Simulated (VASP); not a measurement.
A run of VASP 6.6.1 is set up as follows.

INCAR

```
SYSTEM = Si14Ni3H
PREC     = Accurate       ! precision mode
ENCUT    = 520            ! plane-wave cutoff, eV
EDIFF    = 1E-6           ! SCF threshold, eV
ISMEAR   = 1              ! smearing method
SIGMA    = 0.1            ! smearing width, eV
LREAL    = .FALSE.        ! projectors in reciprocal space
LASPH    = .TRUE.         ! aspherical terms in the spheres
NELM     = 120            ! most SCF steps
ALGO     = Normal         ! electronic algorithm
ISIF     = 2              ! what is computed and relaxed
LWAVE    = .FALSE.        ! write WAVECAR
LCHARG   = .TRUE.         ! write CHGCAR
LDIPOL   = .TRUE.       
IDIPOL   = 3            
DIPOL    = 0.5 0.5 0.530
GGA      = PE             ! functional
LVHAR    = .TRUE.       
LVACPOTAV= .TRUE.       
KPAR     = 4
```

KPOINTS

```
Automatic mesh
0
G
  10 10 1
  0 0 0
```

Contents of POSCAR:

```
Si14Ni3H                                
1.0
    3.8668983000      0.0000000000      0.0000000000
   -1.9334491000      3.3488322000      0.0000000000
    0.0000000000      0.0000000000     33.7346125700
  Si              Ni              H             
    14     3     1
Direct
     0.0000000000000000    1.0000000000000000    0.2222427745264841
     0.6666669999999968    0.3333330000000032    0.2447315673324983
     0.6666669999999968    0.3333330000000032    0.3147127925259976
     0.3333330000000032    0.6666669999999968    0.3380466663777100
     0.3333330000000032    0.6666669999999968    0.4081977211197486
     0.0000000000000000    0.0000000000000000    0.4315444110713103
     0.0000000000000000    0.0000000000000000    0.5018390664056601
     0.6666669999999968    0.3333330000000032    0.5249066927090854
     0.6666669999999968    0.3333330000000032    0.5946947731606717
     0.0000000000000000    0.0000000000000000    0.6362871319650695
     0.3333340000000007    0.6666659999999993    0.6859943520117404
     0.6666669999999968    0.3333330000000032    0.7302097412144580
     1.0000000000000000    0.0000000000000000    0.7787901462153557
     0.3333340000000007    0.6666659999999993    0.8202987936338102
     0.3333340000000007    0.6666659999999993    0.6186445769710948
     1.0000000000000000    0.0000000000000000    0.7080099455841001
     0.6666669999999968    0.3333330000000032    0.7986824641777375
     0.0000000000000000    0.0000000000000000    0.1776642429974807
```

Potentials or basis: VASP PAW PBE potentials, release 64 (Si, Ni, H).

Command:

```console
$ cat potpaw_PBE.64/Si/POTCAR potpaw_PBE.64/Ni/POTCAR potpaw_PBE.64/H/POTCAR > POTCAR
$ mpirun -np 4 vasp_std > vasp.out
```

(1) Estimate the work function of the upper face.

(2) Estimate the work function of the lower face.

(3) Estimate the largest force.

(4) Predict the band gap on the k mesh.

Results:

(1) 4.55 eV.

(2) 4.28 eV.

(3) 0.019 eV/Å.

(4) none (metal or under the smearing width).

Cost: the VASP run behind this needed 11 min on 4 MPI ranks of Intel Xeon 6975P-C (Granite Rapids). The host was shared, so the time is rough.
